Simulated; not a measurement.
Computed with DFT PBE, scalar-relativistic, plane waves, PAW. All cells share a 420 eV cutoff and Γ-centred k meshes spaced at most about 0.3 Å⁻¹ (about 0.25 or finer for metals, 2π included). No spin polarisation.

Each guess is relaxed in cell and atoms at zero pressure, on a coarse mesh first where it starts far from rest and then on a converged one. The steps can't lower the symmetry of the start, but it can rise. Energies are static (0 K, no zero-point motion).

Two unrelaxed guesses for La5N:

A.

```xyz
6
Lattice="0.0000 4.4168 4.4168 4.4168 0.0000 4.4168 4.4168 4.4168 0.0000" Properties=species:S:1:pos:R:3 pbc="T T T"
La    7.7158    7.7158    7.7158
La    5.5347    5.5347    7.7158
La    5.5347    7.7158    5.5347
La    7.7158    5.5347    5.5347
La    2.2084    2.2084    2.2084
N     6.6252    6.6252    6.6252
```

B.

```xyz
6
Lattice="5.2130 0.0000 0.0000 -2.6065 4.5146 0.0000 0.0000 0.0000 8.1740" Properties=species:S:1:pos:R:3 pbc="T T T"
La    0.0000    3.0098    6.5730
La    0.0000    3.0098    1.6010
La    2.6065    1.5049    1.6010
La    2.6065    1.5049    6.5730
La    0.0000    0.0000    4.0870
N     0.0000    0.0000    0.0000
```

**Question.** Do they relax into the same structure? If not, which is lower?

**Answer.** No. A ends lower, by 0.42 eV/atom. A: F-43m at 28.7 Å³/atom → F-43m at 41.5 Å³/atom; B: P6/mmm at 32.1 Å³/atom → P6/mmm at 27.4 Å³/atom. Counting La atoms around N (those within 1.25 times the shortest such distance or 1.15 times the sum of covalent radii, 1.27 where that leaves under three; the shortest distance is added where it exceeds 1.18 times the sum of covalent radii), the end of A has N 4 and the end of B has N 14 from 3.4 Å. End of A. Conventional cell: a = 9.985 Å. La on a site of symmetry 3m has 1 N at 2.31 Å, 3 La at 3.30 Å, 3 La at 3.77 Å and 3 La at 4.12 Å; La on a site of symmetry -43m is surrounded by 12 La at 4.12 Å; N has 4 La at 2.31 Å. End of B. Conventional cell: a = 5.286 Å, c = 6.792 Å. La on a site of symmetry 3m has 4 La at 3.02–3.05 Å, 3 N at 3.40 Å, 3 La at 3.59 Å, 1 La at 3.77 Å and 3 La at 4.29 Å; around La on a site of symmetry 6/mmm lie 2 N at 3.40 Å and 12 La at 3.59 Å; N has 14 La at 3.40 Å.

Ends held by symmetry can be saddle points. Neither end is the lowest form computed: that has space group P-3m1 (No. 164) and lies 0.67 eV/atom below the better end. Even the lowest of the cells shown lies +0.23 eV/atom against the elements. Some structure types and database cells were kept out of the candidates from the start, so a known form may be missing.
